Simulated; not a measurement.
The calculation used DFT PBE, scalar-relativistic, plane waves, PAW. Settings: cutoff 420 eV, Γ-centred meshes spaced at most about 0.3 Å⁻¹, and about 0.25 Å⁻¹ or finer for metals (2π included), Gaussian smearing. No spin polarisation.

These are static total energies at zero pressure.

Problem. Order these relaxed structures of Si2WC3 by energy, lowest first, with the energy over the lowest of them.
1.

```cif
data_structure
_symmetry_space_group_name_H-M 'Imm2'
_symmetry_Int_Tables_number 44
_cell_length_a 3.0540
_cell_length_b 9.6316
_cell_length_c 4.6419
_cell_angle_alpha 90.000
_cell_angle_beta 90.000
_cell_angle_gamma 90.000
_cell_volume 136.54
loop_
_atom_site_label
_atom_site_type_symbol
_atom_site_symmetry_multiplicity
_atom_site_Wyckoff_symbol
_atom_site_fract_x
_atom_site_fract_y
_atom_site_fract_z
_atom_site_occupancy
Si1 Si 4 d 0.00000 0.33300 0.00387 1
W1 W 2 a 0.00000 0.00000 0.97314 1
C1 C 4 d 0.00000 0.18054 0.74062 1
C2 C 2 b 0.50000 0.00000 0.28788 1
```

2.

```cif
data_structure
_symmetry_space_group_name_H-M 'P3m1'
_symmetry_Int_Tables_number 156
_cell_length_a 3.0139
_cell_length_b 3.0139
_cell_length_c 8.0890
_cell_angle_alpha 90.000
_cell_angle_beta 90.000
_cell_angle_gamma 120.000
_cell_volume 63.63
loop_
_atom_site_label
_atom_site_type_symbol
_atom_site_symmetry_multiplicity
_atom_site_Wyckoff_symbol
_atom_site_fract_x
_atom_site_fract_y
_atom_site_fract_z
_atom_site_occupancy
Si1 Si 1 a 0.00000 0.00000 0.89798 1
Si2 Si 1 b 0.33333 0.66667 0.58313 1
W1 W 1 a 0.00000 0.00000 0.20305 1
C1 C 1 b 0.33333 0.66667 0.00311 1
C2 C 1 a 0.00000 0.00000 0.67062 1
C3 C 1 b 0.33333 0.66667 0.35710 1
```

3.

```cif
data_structure
_symmetry_space_group_name_H-M 'Cmc2_1'
_symmetry_Int_Tables_number 36
_cell_length_a 9.8300
_cell_length_b 5.6610
_cell_length_c 4.8257
_cell_angle_alpha 90.000
_cell_angle_beta 90.000
_cell_angle_gamma 90.000
_cell_volume 268.53
loop_
_atom_site_label
_atom_site_type_symbol
_atom_site_symmetry_multiplicity
_atom_site_Wyckoff_symbol
_atom_site_fract_x
_atom_site_fract_y
_atom_site_fract_z
_atom_site_occupancy
Si1 Si 8 b 0.83008 0.65543 0.51350 1
W1 W 4 a 0.00000 0.84786 0.94381 1
C1 C 8 b 0.81942 0.66195 0.89830 1
C2 C 4 a 0.00000 0.21313 0.90158 1
```

Solution. 2 (0 meV/atom), 3 (167 meV/atom), 1 (179 meV/atom). Forms: cell 2 P3m1; cell 3 Cmc2_1; cell 1 Imm2. Counting C atoms around Si and W (those within 1.25 times the shortest such distance or 1.15 times the sum of covalent radii; a plus sign parts nearer from farther groups): cell 2 has Si 4, W 3+3; cell 3 has Si 4, W 4+1; cell 1 has Si 4, W 4. All come from invented guesses. Even the lowest of the cells shown lies +0.14 eV/atom against the elements.

For metals, differences of a few meV/atom aren't resolved. These runs have no spin–orbit coupling, which can matter for W. Cells relaxed within their symmetry can be saddle points. Some candidate types were left out of the draw beforehand, so a known form may be missing.
